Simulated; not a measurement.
## Ba3CaSe4 (ordering on rocksalt): the band gap by level of theory

All numbers come from an electronic-structure code. Simulation only: non-magnetic, and no claim that this is the phase found in nature.

The cell is Ba3CaSe4 as one 8-atom ordering (I4/mmm) on the rocksalt lattice; cell and atoms were relaxed with r2SCAN. The symmetry is I4/mmm (No. 139, tetragonal); a = 6.515 Å, c = 12.938 Å in the conventional setting, 34.32 Å³ an atom. Ca has 6 Se at 3.02–3.26 Å; Se has 1 Ca at 3.02 Å and 5 Ba at 3.26–3.45 Å; Ba has 6 Se at 3.23–3.26 Å; Se has 4 Ba at 3.23–3.26 Å and 2 Ca at 3.26 Å; Ba has 6 Se at 3.26–3.45 Å.

```
CELL_PARAMETERS angstrom
-3.25745 3.25745 6.46894
3.25745 -3.25745 6.46894
3.25745 3.25745 -6.46894
ATOMIC_POSITIONS crystal
Ca 0.00000 0.00000 0.00000
Se 0.76639 0.76639 0.00000
Ba 0.25000 0.75000 0.50000
Se 0.00000 0.50000 0.50000
Ba 0.50000 0.50000 0.00000
Se 0.23361 0.23361 0.00000
Ba 0.75000 0.25000 0.50000
Se 0.50000 0.00000 0.50000
```

Relaxed lattice by functional, symmetry kept:
```json
{"functional": "PBE", "k mesh": "6×6×6", "a (Å)": "6.529", "c (Å)": "12.964", "volume (Å³/atom)": "34.54"}
{"functional": "r2SCAN", "k mesh": "6×6×6", "a (Å)": "6.515", "c (Å)": "12.938", "volume (Å³/atom)": "34.32"}
```

Band edges at fixed r2SCAN geometry:
```json
{"level": "PBE", "k mesh": "6×6×6", "gap (eV)": "2.02", "kind": "direct", "edges": "Γ", "least direct gap (eV)": "2.02"}
{"level": "PBE+SOC", "k mesh": "6×6×6", "gap (eV)": "1.89", "kind": "direct", "edges": "Γ", "least direct gap (eV)": "1.89"}
{"level": "r2SCAN", "k mesh": "6×6×6", "gap (eV)": "2.41", "kind": "direct", "edges": "Γ", "least direct gap (eV)": "2.41"}
{"level": "HSE06", "k mesh": "4×4×4", "gap (eV)": "2.87", "kind": "direct", "edges": "Γ", "least direct gap (eV)": "2.87"}
{"level": "PBE0", "k mesh": "4×4×4", "gap (eV)": "3.54", "kind": "direct", "edges": "Γ", "least direct gap (eV)": "3.54"}
{"level": "G0W0@PBE (819 empty bands, 120 eV, 4×4×4)", "k mesh": "4×4×4", "gap (eV)": "3.27", "kind": "–", "edges": "Γ (mesh)", "least direct gap (eV)": "–"}
```
PBE: smearing of 0.02 eV; the others have fixed occupations.
Wave cutoffs: 420 eV, 500 eV (r2SCAN).
The G0W0 gap is PBE's gap over the path plus the quasiparticle shift read on the mesh. The G0W0 figures hold for the stated bands, cutoff and mesh and aren't extrapolated.

The HSE06 gap is direct at Γ: 2.87 eV. Spin-orbit coupling changes the PBE gap by -0.13 eV, to 1.89 eV.

Taking G0W0@PBE (819 empty bands, 120 eV, 4×4×4), 3.27 eV, as the yardstick (a computed one, not at the basis limit), PBE0 comes nearest, +0.27 eV off. The others: HSE06 -0.40, r2SCAN -0.86, PBE -1.25 eV. The yardstick's own error is a tenth of an eV or more. r2SCAN covers 46 % of the step from PBE to HSE06. For gaps to 0.1 eV, spin-orbit coupling (up to 0.13 eV here) has to be included. All these functionals give a gap of the same kind, direct.

r2SCAN (ground state on 4×4×4): ε∞: 4.85 along x and y, 4.84 along z. Born charges, averaged over directions: Ca +2.41, Se -2.52 to -2.50, Ba +2.52 to +2.59 e. The program notes that the ground state's band table doesn't vouch for all the bands that the response reads.

Only the levels marked +SOC include spin-orbit coupling.
